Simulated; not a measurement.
# LaVO3: V vacancy

Computed with a plane-wave PAW code (scalar-relativistic, PAW set soft_2): PBE+U (V 3.25 eV), collinear spin, 420 eV cutoff, k-mesh 4×4×4 shifted by half a step.

The relaxed host crystal (no gap at this level of theory):

```yaml
crystal:
  lattice:
    - [3.93524, 0.00000, 0.00000]
    - [0.00000, 3.93524, 0.00000]
    - [0.00000, 0.00000, 3.93524]
  atoms:
    - { symbol: La, position: [0.00000, 0.00000, 0.00000] }
    - { symbol: V, position: [0.50000, 0.50000, 0.50000] }
    - { symbol: O, position: [0.00000, 0.50000, 0.50000] }
    - { symbol: O, position: [0.50000, 0.50000, 0.00000] }
    - { symbol: O, position: [0.50000, 0.00000, 0.50000] }
```

Supercell of 20 atoms, rows of the matrix [[-1,1,1],[1,-1,1],[1,1,-1]] times the cell vectors; V vacancy at (0.500, 0.500, 0.500) in fractions of the cell above. Atoms are relaxed at the host's cell. The cell loses 1 of its 4 V, so this is a heavily defective crystal.

Distances from the empty V site (Å), by shell of the perfect crystal:

| shell | perfect crystal | relaxed, charge 0 |
| --- | --- | --- |
| 6 O | 1.97 | 2.11 |

```csv
charge,moment of the cell (μB),gap of the cell on the mesh (eV)
0,3.00,1.90
```

At charge 0 the unpaired electrons sit on atoms with moments (μB): 3 V of 0.75.

No formation energy is given, since the elements' reference energies were found without the U used here.

Relaxed cell at charge 0:

```
LaVO3 V_V charge 0
1.0
    -3.9352    3.9352    3.9352
     3.9352   -3.9352    3.9352
     3.9352    3.9352   -3.9352
La V O
4 3 12
Direct
  0.0000 0.5000 0.5000
  0.5000 0.0000 0.5000
  0.5000 0.5000 0.0000
  0.0000 0.0000 0.0000
  0.0000 0.0000 0.5000
  0.0000 0.5000 0.0000
  0.5000 0.0000 0.0000
  0.5000 0.7679 0.7679
  0.0000 0.2500 0.7500
  0.0000 0.7500 0.2500
  0.5000 0.2321 0.2321
  0.2321 0.2321 0.5000
  0.7679 0.7679 0.5000
  0.7500 0.2500 0.0000
  0.2500 0.7500 0.0000
  0.2321 0.5000 0.2321
  0.7500 0.0000 0.2500
  0.7679 0.5000 0.7679
  0.2500 0.0000 0.7500
```

Caveats: open f or d shells may hold a state above the lowest; small supercell, so energies and levels can be off by tenths of an eV; the atoms kept the symmetry of the start, so a distorted state could lie lower.

Wall time of the runs, where recorded: PBE+U single point (20 atoms), 3.9 s; PBE+U cell relaxation (5 atoms), 5.5 s; PBE+U relaxation (19 atoms), 9.7 s. They ran on 8 threads of Intel Xeon 6975P-C (Granite Rapids). Launch command: `dft run input.yaml --threads 8 --pin off --max-ram 14336MiB --backend cpu --events-out ev --progress --plain --runs-dir out`. The times give a sense of scale, and aren't a controlled comparison. The machines were shared with other jobs. The program was a development build.
